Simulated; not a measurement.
A crystal relaxed with r2SCAN has space group P4/mmm (No. 123) and a = 4.624 Å, c = 6.541 Å.

```
atom  site       x       y       z
   S    1a  0.0000  0.0000  0.0000
  Ba    1b  0.0000  0.0000  0.5000
  Xx    1d  0.5000  0.5000  0.5000
  Ba    1c  0.5000  0.5000  0.0000
```

r2SCAN gives a direct gap of 2.46 eV at Γ. A second conduction valley, at M, lies only 6 meV higher, so their order isn't settled. HSE06 gives a direct gap of 2.95 eV at Γ. A second conduction valley, at M, lies only 8 meV higher, so their order isn't settled. Meshes: r2SCAN 6×6×4, HSE06 4×4×4. r2SCAN's ε∞ is 4.6 in all directions.

Q: Which element is Xx?
A. O
B. Se
C. Te

A: B. Xx is Se: Ba2SeS as one 4-atom ordering (P4/mmm) on the rocksalt lattice. Around S lie 6 Ba at 3.27 Å; around Ba lie 4 Se at 3.27 Å and 2 S at 3.27 Å; around Se lie 6 Ba at 3.27 Å; around Ba lie 4 S at 3.27 Å and 2 Se at 3.27 Å.

No spin polarisation. The prototype was imposed, so other structures may be more stable.

Spin-orbit coupling is left out.

The meshes of the hybrids are coarse, so their gaps aren't converged to the digits shown.

Time and hardware: 7 timed runs behind this (inputs of 4 atoms) took 8.2 s to 2.5 min of wall time each (median 31 s), on 2 threads (processor not recorded). Of these: r2SCAN single point, 12 s; r2SCAN relaxation, 31 s; HSE06 single point, 2.5 min. Each time covers all that its run computed. The program was a development build.
